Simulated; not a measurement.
**Energy, volume and coordination in Si2As2O**

Level of theory: DFT PBE, scalar-relativistic, plane waves, PAW. All cells share a 420 eV cutoff and Γ-centred k meshes spaced at most about 0.3 Å⁻¹ (about 0.25 or finer for metals, 2π included). No spin polarisation.

These are static total energies at zero pressure. Rows are sorted by volume; energies count from the lowest form computed. Coordination counts As or Si atoms around O (for each partner element, those within 1.25 times its shortest distance or 1.15 times the sum of covalent radii, where it is the nearest in units of that sum or under 1.3; the shortest distance is added where it exceeds 1.18 times the sum of covalent radii).

```csv
row,form,source,atoms,coordination,V (Å³/atom),gap on mesh (eV),ΔE (meV/atom)
1,P-3m1,invented,5,O 6 from 2.5 Å,16.0,0,484
2,P6/mmm,invented,5,O 6 from 2.5 Å,16.9,0,499
3,P6/mmm,invented,5,O 2,17.1,0,0
4,P4/mmm,invented,5,O 8 from 2.8 Å,17.2,0,863
5,I4/mmm,invented,5,O 2,17.2,0,?
6,P4/nmm,invented,10,O 5 from 2.3 Å,19.3,0,485
7,P-6m2,invented,5,O 2,23.7,0,697
```

The cell of row 5:

```cif
data_structure
_symmetry_space_group_name_H-M 'I4/mmm'
_symmetry_Int_Tables_number 139
_cell_length_a 5.1465
_cell_length_b 5.1465
_cell_length_c 6.5069
_cell_angle_alpha 90.000
_cell_angle_beta 90.000
_cell_angle_gamma 90.000
_cell_volume 172.35
loop_
_atom_site_label
_atom_site_type_symbol
_atom_site_symmetry_multiplicity
_atom_site_Wyckoff_symbol
_atom_site_fract_x
_atom_site_fract_y
_atom_site_fract_z
_atom_site_occupancy
Si1 Si 4 d 0.50000 0.00000 0.25000 1
As1 As 4 e 0.00000 0.00000 0.29445 1
O1 O 2 a 0.00000 0.00000 0.00000 1
```

Q: Estimate the missing energy, and say where the row ranks.

A: 0.54 eV/atom, which puts it above row 2 and below row 7. Counting As or Si atoms around O, row 5 and the lowest form (row 3) both have O 2.

An observed structure of this formula, if there is one, may be missing.

Weakly bound directions are ill-defined at this level, which has no dispersion term (P6/mmm at 17.1 Å³/atom, P-6m2), and this can change margins and order among such cells. The zero gap of P6/mmm at 17.1 Å³/atom, I4/mmm may come from the functional, which often closes small gaps. Cells relaxed within their symmetry can be saddle points. Some candidate types were left out of the draw beforehand, so a known form may be missing.
